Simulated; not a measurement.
The calculation used an electronic-structure code, DFT PBE, scalar-relativistic, plane waves, PAW. All cells share a 420 eV cutoff and Γ-centred k meshes spaced at most about 0.3 Å⁻¹ (about 0.25 or finer for metals, 2π included). No spin polarisation.

Temperature and zero-point effects are left out.

**Question.** Which of these relaxed structures of Nb3Si2O is the lowest in energy?
A. Space group Amm2 (No. 38), orthorhombic, a = 11.998 Å, b = 3.313 Å, c = 4.766 Å. Nb on a site of symmetry mm2 has 6 Si at 2.67–2.69 Å and 4 Nb at 2.90 Å; around Nb on a site of symmetry m lie 1 O at 1.91 Å, 3 Si at 2.72–2.74 Å and 4 Nb at 2.90 Å; around Si lie 6 Nb at 2.67–2.74 Å and 4 Si at 2.90 Å; around O lie 2 Nb at 1.91 Å.
B. Space group P-6m2 (No. 187), hexagonal, a = 3.010 Å, c = 12.096 Å. Nb on a site of symmetry -6m2 is surrounded by 6 Si at 2.66 Å and 6 Nb at 3.01 Å; Nb on a site of symmetry 3m is surrounded by 1 O at 1.91 Å, 3 Si at 2.75 Å and 6 Nb at 3.01 Å; around Si lie 6 Nb at 2.66–2.75 Å and 6 Si at 3.01 Å; O has 2 Nb at 1.91 Å.
C. Space group P4/mbm (No. 127), tetragonal, a = 6.452 Å, c = 4.148 Å. Nb on a site of symmetry 4/m has 2 O at 2.07 Å and 4 Si at 2.54 Å; around Nb on a site of symmetry m2m lie 2 O at 2.36 Å, 2 Si at 2.71 Å and 4 Si at 2.90 Å; Si is surrounded by 1 Si at 2.33 Å, 2 Nb at 2.54 Å, 2 Nb at 2.71 Å and 4 Nb at 2.90 Å; O has 2 Nb at 2.07 Å and 4 Nb at 2.36 Å.

**Answer.** C. The next of these, A, lies 71 meV/atom higher. Counting Nb or Si atoms around O (for each partner element, those within 1.25 times its shortest distance or 1.15 times the sum of covalent radii, where it is the nearest in units of that sum or under 1.3; a plus sign parts groups by distance over the sum of covalent radii): C has O 2+4; A has O 2; B has O 2. C holds Si–Si pairs (shortest 2.33 Å) (bonds between like non-metal atoms; other contacts aren't counted). Origin: A, invented, then shaken at random and relaxed again; B and C, invented.

The k mesh leaves some 4 meV/atom of noise in the energy of each metallic cell. A magnetic state wasn't ruled out in cells without spin, among them P4/mbm, Amm2, P-6m2. Cells relaxed within their symmetry can be saddle points. Some types were kept out of the candidates beforehand, so the set may lack a known form.
